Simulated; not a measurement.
CdSnAs₂, ordered on the wurtzite lattice (P3m1) with 4 atoms a cell, relaxed with r2SCAN. Space group P3m1 (No. 156), trigonal; conventional cell a = 4.330 Å, c = 7.076 Å, 28.72 Å³ an atom. Cd is surrounded by 4 As at 2.58–2.78 Å; Sn is surrounded by 4 As at 2.56–2.73 Å; As is surrounded by 3 Sn at 2.73 Å and 1 Cd at 2.78 Å; As is surrounded by 1 Sn at 2.56 Å and 3 Cd at 2.58 Å.

```
Cd Sn As
1.0
     4.33010    0.00000    0.00000
    -2.16505    3.74997    0.00000
     0.00000    0.00000    7.07585
Cd Sn As
1 1 2
Cartesian
  0.0000 2.5000 -0.1765
  2.1650 1.2500 3.6982
  0.0000 2.5000 2.6009
  2.1650 1.2500 6.2602
```

The questions ask for values computed with a plane-wave code on this geometry. The cell comes from a prototype generator: it can be a known phase or a hypothetical one. Spin polarisation is off.

Given (12×12×4 mesh): With PBE the bands overlap by 0.29 eV (counted from 1, band 32 peaks at Γ and band 33 bottoms out at A–L (0.10 of the way from A)): no gap.

(1) What does LDA give for the gap (12×12×4 mesh)?

(2) Estimate the gap with r2SCAN on 12×12×4.

(3) What do these levels agree on?

## Answers

(1) LDA gives no gap: the lowest nominally empty band dips 0.30 eV below the top of the last filled one (its bottom at A–L (0.10 of the way from A), the top at Γ), so the cell is a metal or semimetal at this level.

(2) With r2SCAN the bands overlap by 0.25 eV (counted from 1, band 32 peaks at Γ and band 33 bottoms out at A): no gap.

(3) No level opens a gap, but no hybrid is among them, and semilocal functionals can close a real gap.

No spin-orbit coupling is included; it can move band edges with weight on the heavy atoms by tenths of an eV.

Where an edge lies off the special points, it is a point of the mesh or the k point where a search put PBE's edge or least direct gap, reused for the other functionals, whose own edges may lie a little apart; PBE's own value is read along its path and can be a few hundredths of an eV high.

Wall-clock times with 4 atoms in the input: LDA single point, 31 s; PBE band structure, 42 s; r2SCAN single point, 57 s; PBE relaxation, 71 s; r2SCAN relaxation, 1.7 min. They ran on 2 threads of Intel Xeon at 2.5 GHz (Skylake/Cascade Lake). Launch command: `dft run input.yaml --threads 2 --pin off --max-ram 2211MiB --backend cpu --events-out ev --progress --plain --runs-dir out`. Each time covers all that its run computed. The hosts were shared, and the program was a development build.
